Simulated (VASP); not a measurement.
BeTe in VASP 6.6.1, single-point calculation

INCAR

```
LWAVE = .FALSE.
LASPH = .TRUE.
NSW = 0
GGA = PE
SIGMA = 0.02
IBRION = -1
ISIF = 2
PREC = Accurate
NBANDS = 11
EDIFF = 1E-7
LCHARG = .FALSE.
LREAL = .FALSE.
NELM = 61
NELECT = 7
ISMEAR = -1
ENCUT = 520
```

KPOINTS

```
KPOINTS created by Atomic Simulation Environment
0
Gamma
3 3 3
0 0 0
```

POSCAR

```
Be Te
 1.0000000000000000
     0.0761842629000000    2.9048078852999999    2.9048078852999999
     2.9048078852999999    0.0761842629000000    2.9048078852999999
     2.9048078852999999    2.9048078852999999    0.0761842629000000
 Be  Te
   1   1
Cartesian
  0.0059083265666127  0.0059083265666127  0.0059083265666127
  1.4655416818083875  1.4655416818083875  1.4655416818083873
```

The recommended PBE PAW datasets give the neutral cell 8 valence electrons.

Command

```
mpirun -np 1 vasp_std
```

Task: How does this run end, and what does it give?

Result: It converged. Results: pressure -33.5 GPa; largest force 0.49 eV/Å.

OSZICAR

```
N       E                     dE             d eps       ncg     rms          rms(c)
DAV:   1     0.920557306514E+01    0.92056E+01   -0.26046E+03   132   0.451E+02
DAV:   2    -0.101731551872E+02   -0.19379E+02   -0.18955E+02   171   0.798E+01
DAV:   3    -0.109921846861E+02   -0.81903E+00   -0.81637E+00   184   0.166E+01
DAV:   4    -0.110027048250E+02   -0.10520E-01   -0.10514E-01   150   0.194E+00
DAV:   5    -0.110029927884E+02   -0.28796E-03   -0.28795E-03   170   0.321E-01    0.354E+00
DAV:   6    -0.111684630711E+02   -0.16547E+00   -0.51062E-01   141   0.253E+00    0.161E+00
DAV:   7    -0.111717406491E+02   -0.32776E-02   -0.48042E-02   144   0.958E-01    0.548E-01
DAV:   8    -0.111733815708E+02   -0.16409E-02   -0.26890E-03   163   0.294E-01    0.294E-01
DAV:   9    -0.111741861267E+02   -0.80456E-03   -0.82772E-04   132   0.186E-01    0.956E-02
DAV:  10    -0.111743209364E+02   -0.13481E-03   -0.16610E-04   169   0.823E-02    0.172E-02
DAV:  11    -0.111743258122E+02   -0.48758E-05   -0.10374E-05   147   0.181E-02    0.371E-03
DAV:  12    -0.111743258986E+02   -0.86435E-07   -0.85454E-07   161   0.500E-03
   1 F= -.11174326E+02 E0= -.11168458E+02  d E =-.117359E-01
```

Standard output (part)

```
POSCAR found type information on POSCAR BeTe
 POSCAR found :  2 types and       2 ions
 LDA part: xc-table for (Slater+PW92), standard interpolation
 POSCAR, INCAR and KPOINTS ok, starting setup
 WAVECAR not read
 entering main loop
 the old and the new charge density differ
    0.354E+00
```

The cell is charged and sits in a uniform background.

On sound settings PBE gives a gap of 1.97 eV on its mesh and a pressure of -1.7 GPa for the intended cell.

Cost: the VASP run behind this (2 atoms in its input) took 6.3 s of wall time on one MPI rank of Intel Xeon Platinum 8488C. The host was shared with other jobs.
